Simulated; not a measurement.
# TiAs (P4/mmm): a series of runs

The runs below take TiAs through relaxation of cell and atoms, with LDA+U.

Program: an electronic-structure code. These are calculated values, not measurements. Logs are shortened: lines on timing, memory, paths and dates and some standing lists are left out, and cuts for length are marked.

**1. The structure**

Symmetry: P4/mmm, No. 123, tetragonal system. Conventional cell: a = 3.586 Å, b = 3.586 Å, c = 2.809 Å, α = 90.00°, β = 90.00°, γ = 90.00°. Around Ti (site symmetry 4/mmm) lie 4 As at 2.54 Å and 2 Ti at 2.81 Å. Around As (site symmetry 4/mmm) lie 4 Ti at 2.54 Å and 2 As at 2.81 Å.

The cell was built by a generator and needn't be a form met in nature.

**2. Relaxation of cell and atoms, LDA+U**

File input.yaml:

```yaml
crystal:
  lattice:
    - [3.58633, 0.0, 0.0]
    - [0.0, 3.58633, 0.0]
    - [0.0, 0.0, 2.80932]
  atoms:
    - { symbol: Ti, position: [0.0, 0.0, 0.0] }
    - { symbol: As, position: [0.5, 0.5, 0.0] }
hamiltonian:
  xc: lda
  pseudopotentials: { kind: paw }
  hubbard: { sites: [{ species: Ti, l: d, u_eff: 4.0 }] }
kpoints:
  mp_grid: { grid: [8, 8, 9] }
scf:
  occupations: { method: fermi_dirac, width: 0.05 }
output:
  forces: true
  stress: true
  eigenvalues: true
relax:
  f_tol: 0.01
  max_steps: 40
  cell: { stress_tol: 0.05 }
```

Potentials or basis: built-in PAW.

The run is started by

```console
dft run input.yaml --threads 2 --pin off --max-ram 5632MiB --backend cpu --events-out ev --progress --plain --runs-dir out
```

The program printed:

```text
Warning: RAYON_NUM_THREADS=2 ignored (pool sized by the plan → 2); use --threads N
Ti: projections on atomic orbitals take those of the free atom [Ne] 3s2 3p6 3d2 4s2, of charge +0.00 (hamiltonian.pseudopotentials.projection_atoms); the dataset's partial waves leave at most 4.1e-7 of an orbital's norm unspanned inside its sphere
As: projections on atomic orbitals take those of the free atom [Ar] 3d10 4s2 4p3, of charge +0.00 (hamiltonian.pseudopotentials.projection_atoms); the dataset's partial waves leave at most 1.7e-6 of an orbital's norm unspanned inside its sphere
Engine: dft, x86_64-unknown-linux-gnu
Pseudopotentials: kind: paw
Pseudopotential: Ti, paw, valence charge 12, recommended cutoff 420 eV (normal), Ti.paw
Pseudopotential: As, paw, valence charge 15, recommended cutoff 420 eV (normal), As.paw
Functional definition: SPW92
  exchange = slater_x
  correlation = pw_c
Crystal: 2 atoms, lattice volume = 36.133 Å³
Basis set: ecut = 420 eV, 717 PW (Γ)
Bands: 18, of which v1, the nominal top of the filled ones, is band 14 counted from 1 (13 counted from 0)
Symmetry: 16 space group operations
Space group: P4/mmm (ITA 123), of the structure as read, at distance tolerance 3.3e-5 Å
k-points: 75 of 576
Non-local potential: Ti, projectors of the file, l = 0: 3, l = 1: 2, l = 2: 3, l = 3: 1
Non-local potential: As, projectors of the file, l = 0: 2, l = 1: 2, l = 2: 3, l = 3: 1
PAW form: soft (Blöchl's): semilocal exchange-correlation on the pseudo side does not see the compensation charge
PAW frozen core: Ti, regenerated for the run's functional, and the local potential with it (the file was generated under x = pbe(κ = 0.804, μ = 0.2195149727645171), c = pbe(β = 0.06672455060314922))
PAW frozen core: As, regenerated for the run's functional, and the local potential with it (the file was generated under x = pbe(κ = 0.804, μ = 0.2195149727645171), c = pbe(β = 0.06672455060314922))
PAW one-centre angular grid: Ti, 590 points (default); XC on 64 Gauss nodes
PAW one-centre angular grid: As, 590 points (default); XC on 64 Gauss nodes
Initial density: superposition of atomic densities (chi_scale 0.1, normalization cell, long waves kept (reshape's long-wave potential 0.00 eV rms))
Initial wavefunctions: pseudopotential atomic-orbital guess
Functional: x = slater, c = lda
SCF iter   1: F=—  HF=-7220.541597 eV  |F-HF|=—  |Δ(HF+E_count)|=         —  Δρ=4.88e-2  dr2=1.21e0  ethr=3.10e-3  ⟨swp⟩=5.7  Hψ=5656  notcnv=0
preconditioner: auto → Kerker (q_TF=auto, 2.599 Å⁻¹)  [metal: Δε(μ)=0.008 eV  Ē_g=6.312 eV  σ=0.050 eV  W_gap=0.04  n_scr=10 (ndim 8)  ℏωp=18.5 eV  f_vac=0.000  D(μ)=1.97/eV (n_scr^D=18)]
SCF iter   2: F=—  HF=-7220.615673 eV  |F-HF|=—  |Δ(HF+E_count)|=   7.41e-2  Δρ=3.02e-2  dr2=3.42e-1  ethr=3.10e-3  ⟨swp⟩=2.0  Hψ=2251  notcnv=0  defer=2
SCF iter   3: F=—  HF=-7220.680996 eV  |F-HF|=—  |Δ(HF+E_count)|=   6.53e-2  Δρ=1.44e-2  dr2=8.78e-2  ethr=1.27e-3  ⟨swp⟩=2.9  Hψ=2596  notcnv=0  defer=2
SCF iter   4: F=—  HF=-7220.685488 eV  |F-HF|=—  |Δ(HF+E_count)|=   4.49e-3  Δρ=5.51e-3  dr2=9.72e-3  ethr=3.25e-4  ⟨swp⟩=2.1  Hψ=3024  notcnv=0  defer=5
SCF iter   5: F=—  HF=-7220.688867 eV  |F-HF|=—  |Δ(HF+E_count)|=   3.38e-3  Δρ=1.48e-3  dr2=5.48e-4  ethr=3.60e-5  ⟨swp⟩=2.3  Hψ=2584  notcnv=0  defer=5
SCF iter   6: F=—  HF=-7220.689125 eV  |F-HF|=—  |Δ(HF+E_count)|=   2.58e-4  Δρ=8.60e-4  dr2=2.55e-4  ethr=2.03e-6  ⟨swp⟩=2.0  Hψ=2444  notcnv=0  defer=5
SCF iter   7: F=—  HF=-7220.689007 eV  |F-HF|=—  |Δ(HF+E_count)|=   1.18e-4  Δρ=2.25e-4  dr2=2.10e-5  ethr=9.46e-7  ⟨swp⟩=2.0  Hψ=2284  notcnv=0  defer=5
SCF iter   8: F=—  HF=-7220.689003 eV  |F-HF|=—  |Δ(HF+E_count)|=   3.66e-6  Δρ=8.97e-5  dr2=3.45e-6  ethr=7.76e-8  ⟨swp⟩=2.3  Hψ=1852  notcnv=0  defer=5
SCF iter   9: F=—  HF=-7220.689003 eV  |F-HF|=—  |Δ(HF+E_count)|=   4.17e-7  Δρ=2.83e-5  dr2=3.09e-7  ethr=1.28e-8  ⟨swp⟩=1.9  Hψ=1439  notcnv=0  defer=5
SCF iter  10: F=-7220.689003 eV  HF=-7220.689003 eV  |F-HF|=3.70e-9  |Δ(HF+E_count)|=   5.46e-8  Δρ=3.78e-6  dr2=6.97e-9  ethr=3.70e-10  ⟨swp⟩=5.3  Hψ=5864  notcnv=0
SCF 1 converged in 10 iterations: F = -7220.689003 eV  dr2 = 6.97e-9
relax step   1: F+E_penalty+E_count = -7220.68900292 eV  Δ(F+E_penalty+E_count) = +0.000e0 eV  max|allowed force component| = 1.479e-30 eV/Å  Δτ_max = 0.0000 Å  P = +3.565 GPa  Ω = 36.133 Å³  (10 SCF iters, dr2 threshold 1.00e-7 eV, accepted)
[... 11 lines left out ...]
relax step   4: F+E_penalty+E_count = -7220.72398585 eV  Δ(F+E_penalty+E_count) = -7.177e-5 eV  max|allowed force component| = 1.972e-31 eV/Å  Δτ_max = 0.0000 Å  P = -0.038 GPa  Ω = 37.999 Å³  energy of the carried Pulay correction = -4.628e-4 eV  (5 SCF iters, dr2 threshold 9.64e-8 eV, accepted)
[... 11 lines left out ...]
relax step   5: F+E_penalty+E_count = -7220.72472665 eV  Δ(F+E_penalty+E_count) = -7.408e-4 eV  max|allowed force component| = 5.916e-31 eV/Å  Δτ_max = 0.0000 Å  P = +0.000 GPa  Ω = 37.999 Å³  stress off target by 4.89e-2 GPa  SCF on the basis re-selected at this cell (its energy is not comparable with the rows above)  (7 SCF iters)
basis re-selected at this cell: Δ(F+E_penalty+E_count) = -7.408e-4 eV, ΔP = +0.038 GPa vs the last step (what re-selecting the basis moved, of the pressure what is left beyond the Pulay correction that the steps carried, after the strain that the cell walked since its last selection, with what the two solves' SCF thresholds leave and, on support functions, any second-order correction that the steps lacked; it is no measure of the basis error at this ecutwfc). The dense FFT grid was sized anew with the basis: this SCF ran on 25×25×20 points, the steps before it on 24×24×20, so part of this shift can come from that change (see relax.cell in the input reference). This SCF's stress stands 4.89e-2 GPa from its target on what of the cell is left free (relax.cell.stress_tol is 5.00e-2 GPa) and its largest allowed force component is 5.92e-31 eV/Å (relax.f_tol is 1.00e-2 eV/Å): within both
SCF converged after 7 iterations
Free energy (F): -7220.724727 eV
Harris-Foulkes:  -7220.724727 eV  (|F-HF|=1.46e-11)
Internal energy: -7220.714636 eV  (E = F + TS)
E sigma→0 (E₀):  -7220.719681 eV
Entropy (-TS):   -0.010090 eV (-5.045 meV/atom)
Fermi energy:    12.584188 eV
--- Per-component energies (eV) ---
  E_band       = -384.911649
  E_kinetic    = 376.803983
  E_local      = -2494.204412  (includes V_loc(G=0)·N_el)
  E_nonlocal   = -653.021731
  E_hartree    = 1265.244979
  E_xc         = -176.261644
  E_vxc        = -202.026807  (∫ρ·V_xc dr)
  E_hubbard    = 3.292132  (on-site DFT+U / exact-exchange correction)
  E_vhub       = 0.992044  (the Hubbard potential's part of the band-sum identity)
  E_paw        = -2752.333952  (= ΣΔE_a)
  E_vpaw       = 56.055087  (= ΣTr[D̂ρ^β])
  E_aug_tail   = 0.000114  (compensation charges beyond the density's cutoff)
  E_ewald      = -2792.635286
  E_core_change = 2.401180  (= ΣΔE_core)
  E_smearing   = -0.010090  (= −TS)
  E_closure    = 0.000000  (closes the sum)
  Σ components = -7220.724727   (vs F -7220.724727, Δ=0.00e0)
--- Forces (eV/Å), atoms counted from 1 ---
  atom   1  Ti    -0.00000000     0.00000000     0.00000000
  atom   2  As     0.00000000     0.00000000     0.00000000
  max |Σ_I F_I| component: 1.18e-30 eV/Å
--- Stress (GPa, compression-positive) ---
       -0.024338       0.000000       0.000000
        0.000000      -0.024338       0.000000
        0.000000       0.000000       0.048886
  P = ⅓ Tr σ = 0.0001 GPa (0.001 kbar)
--- Band table (eV; the first three rows and the last of 75) ---
  k-point 0: bands = ["-45.1105", "-23.4526", "-23.3812", "-23.3812", "-23.3233", "-23.2994", "-21.8033", "-21.8033", "-21.1986", "-0.8561", "10.0356", "10.9681", "10.9681", "11.4052", "12.4348", "15.0030", "15.0030", "15.3305"]
  k-point 1: bands = ["-45.1059", "-23.4473", "-23.3828", "-23.3828", "-23.3232", "-23.2993", "-21.7992", "-21.7992", "-21.2387", "-0.6783", "10.1246", "11.1072", "11.1072", "11.4921", "12.4677", "14.3307", "14.8235", "14.8235"]
  k-point 2: bands = ["-45.0947", "-23.4342", "-23.3867", "-23.3867", "-23.3228", "-23.2989", "-21.7889", "-21.7889", "-21.3390", "-0.1694", "9.7238", "11.4984", "11.4984", "11.7249", "12.5522", "13.1315", "14.3801", "14.3801"]
  k-point 74: bands = ["-45.0680", "-23.4071", "-23.3950", "-23.3950", "-23.3222", "-23.2910", "-21.8119", "-21.8119", "-21.5114", "2.5393", "8.8207", "9.7513", "9.7513", "11.9197", "11.9197", "13.2199", "14.5155", "14.7075"]
Occupation matrices written to <dir>
--- Relaxed structure (4 steps of the walk, 4 accepted, 1 SCFs on fresh bases) ---
  F+E_penalty+E_count = -7220.72472665 eV   max|allowed force component| = 5.916e-31 eV/Å   (the final SCF, on the basis selected at the relaxed cell)
  cell:  # Å, volume = 37.9987 Å³
    - [3.6076748300693673, -7.834683065211758e-35, 0.0]
    - [-7.834683065211758e-35, 3.6076748300693673, 0.0]
    - [0.0, 0.0, 2.9195349743788626]
  atoms:
    - { symbol: Ti, position: [-4.300353253266825e-36, -4.195466588553e-37, 0.0] }
    - { symbol: As, position: [0.5, 0.5, 0.0] }
```

Run time: 21 s. Hardware: 2 threads of Intel Xeon Platinum 8259CL at 2.50GHz (Skylake/Cascade Lake), shared host; peak memory 0.45 GiB.

What came out:

| Item | Value |
| --- | --- |
| Free energy | -7220.7247 eV |
| Relaxed volume | 19.00 Å³/atom |
| Relaxed cell | a = 3.608 Å, b = 3.608 Å, c = 2.920 Å, α = 90.00°, β = 90.00°, γ = 90.00° |
| Space group after relaxing (to 0.05 Å) | P4/mmm (No. 123) |
| Energy gained by relaxing | 17.9 meV/atom |
| Ionic steps | 5 |
| Pressure after relaxing | 0.0 GPa |
| Band gap on the k mesh | none (metal or under the smearing width) |

Step by step:
| step | energy change (eV) | largest force (eV/Å) | volume (Å³) |
| --- | --- | --- | --- |
| 1 | 0.0000 | 0.0000 | 36.13 |
| 2 | -0.0325 | 0.0000 | 38.18 |
| 3 | -0.0349 | 0.0000 | 38.08 |
| 4 | -0.0350 | 0.0000 | 38.00 |
| 5 | -0.0357 | 0.0000 | 38.00 |

Final structure:
```cif
data_structure
_symmetry_space_group_name_H-M 'P 1'
_symmetry_Int_Tables_number 1
_cell_length_a 3.6077
_cell_length_b 3.6077
_cell_length_c 2.9195
_cell_angle_alpha 90.000
_cell_angle_beta 90.000
_cell_angle_gamma 90.000
_cell_volume 38.00
loop_
_atom_site_label
_atom_site_type_symbol
_atom_site_fract_x
_atom_site_fract_y
_atom_site_fract_z
_atom_site_occupancy
Ti1 Ti 0.00000 0.00000 0.00000 1
As1 As 0.50000 0.50000 0.00000 1
```

Levels at points of the mesh, in eV from the Fermi level:
| k point | band 11 | band 12 | band 13 | band 14 | band 15 | band 16 |
| --- | --- | --- | --- | --- | --- | --- |
| (0.00, 0.00, 0.00) | -2.55 | -1.62 | -1.62 | -1.18 | -0.15 | 2.42 |
| (0.00, -0.50, 0.00) | -6.66 | -3.59 | -2.24 | 1.21 | 1.44 | 2.47 |
| (-0.50, -0.50, 0.00) | -4.95 | -4.95 | -2.27 | 1.12 | 1.50 | 1.77 |

Eigenvalues of the final occupation matrices:
```csv
site,spin,trace,eigenvalues
site 1,1,1.40,0.12 0.12 0.16 0.37 0.62
```

Caveat: the plane-wave basis is chosen anew once the cell has moved, so the energies of steps on either side of that aren't comparable; U without spin polarisation on a metal has little footing; the PAW data sets come from PBE, with cores solved anew for the run's functional, which leaves a small shift of forces and pressure; the U is typed as a test and isn't derived for this compound.

(Continued in part 2 of 2.)
